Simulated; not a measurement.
**Strain and the gap of LaAs (zincblende)**

LaAs in the zincblende structure, relaxed with r2SCAN. Space group F-43m (No. 216), cubic; conventional cell a = 6.800 Å, 39.31 Å³ an atom. La has 4 As at 2.94 Å; As has 4 La at 2.94 Å.

The axes x, y and z are those of this cell:
```
La As
1.0
     0.00000    3.40013    3.40013
     3.40013    0.00000    3.40013
     3.40013    3.40013    0.00000
La As
1 1
Cartesian
  0.0000 0.0000 0.0000
  1.7001 1.7001 1.7001
```

Unstrained: With PBE the gap is 1.444 eV and direct, at W. r2SCAN gives a direct gap of 1.684 eV at W. The HSE06 gap is direct at W: 2.006 eV. Meshes: PBE 6×6×6, r2SCAN 6×6×6, HSE06 4×4×4. Strains are changes of length per length, and xy shears are angles. After each strain the atoms were relaxed again with r2SCAN in this cell and within any symmetry left, so distortions that break it or need a larger cell weren't tested; points keep the names that they have in the unstrained zone. Under uniaxial strain the other axes carry as much stress as the strained one: the cell is very soft in shear and may be mechanically unstable. All values are calculated for a non-magnetic cell, which may be hypothetical.

Changes of the least gap in eV (an overlap counts as a negative gap):

| strain | volume change (%) | space group | PBE | r2SCAN | HSE06 | energy rise, r2SCAN (meV/atom) |
| --- | --- | --- | --- | --- | --- | --- |
| uniaxial +0.5 % along [111] | +0.5 | R3m | +0.004 | +0.003 | +0.004 | 0.2 |
| xy shear, engineering strain (angle) -0.5 % | 0.0 | Imm2 | 0.000 | 0.000 | 0.000 | 0.0 |
| epitaxial -5.0 % in the plane normal to [111], free normal strain +5.88 % | -4.4 | R3m | -0.112 | -0.110 | -0.134 | 28.3 |
| epitaxial -1.0 % in the xy plane, free normal strain +1.77 % | -0.3 | I-4m2 | -0.047 | -0.046 | -0.048 | 0.3 |
| uniaxial -4.0 % along x | -4.0 | I-4m2 | -0.140 | -0.137 | -0.142 | 9.1 |

Uniaxial +0.5 % along [111], other directions held. HSE06: the gap goes from 2.006 to 2.010 eV (+0.004 eV). Stress change with r2SCAN, compression positive: xx -0.22, yy -0.22, zz -0.22, xy -0.03, xz -0.03, yz -0.03 GPa.

Xy shear, engineering strain (angle) -0.5 %. HSE06: the gap goes from 2.006 to 2.006 eV (0.000 eV). Stress change with r2SCAN, compression positive: xx 0.00, yy 0.00, zz 0.00, xy +0.04 GPa.

Epitaxial -5.0 % in the plane normal to [111], free normal strain +5.88 %. HSE06: the gap goes from 2.006 to 1.872 eV (-0.134 eV); it turns from direct (W) to indirect (X → (0.271, -1/2, -0.271)). Stress change with r2SCAN, compression positive: xx +1.63, yy +1.63, zz +1.63, xy -0.80, xz -0.80, yz -0.80 GPa.

Epitaxial -1.0 % in the xy plane, free normal strain +1.77 %. PBE: the gap goes from 1.444 to 1.397 eV (-0.047 eV); least and direct gap lie within 0.04 eV, so its kind isn't settled. HSE06: the gap goes from 2.006 to 1.958 eV (-0.048 eV); the edges go from W to (0.292, -1/2, -0.208). Stress change with r2SCAN, compression positive: xx +0.14, yy +0.14, zz 0.00 GPa.

Uniaxial -4.0 % along x, other directions held. HSE06: the gap goes from 2.006 to 1.864 eV (-0.142 eV). Stress change with r2SCAN, compression positive: xx +1.84, yy +1.94, zz +1.94 GPa.

The runs are scalar-relativistic, without spin-orbit coupling.

Where an edge lies off the special points, it is a point of the mesh or the k point where a search put PBE's edge or least direct gap, reused for the other functionals, whose own edges may lie a little apart.

Coordinates of k points refer to the reciprocal vectors of the primitive cell of the runs.

The meshes of the hybrids are coarse, so their gaps aren't converged to the digits shown.

Wall-clock times with 2 atoms in the input: PBE single point (6 runs), 1.6 to 2.7 s each; r2SCAN single point (6 runs), 3.3 to 6 s each; HSE06 single point (6 runs), 29 to 38 s each. They ran on 4 threads of Arm Neoverse V1. Launch command: `dft run input.yaml --threads 4 --pin off --max-ram 4608MiB --backend cpu --events-out ev --progress --plain --runs-dir out`. The times give a sense of scale, and aren't a controlled comparison. The hosts were shared with other jobs. The program was a development build.
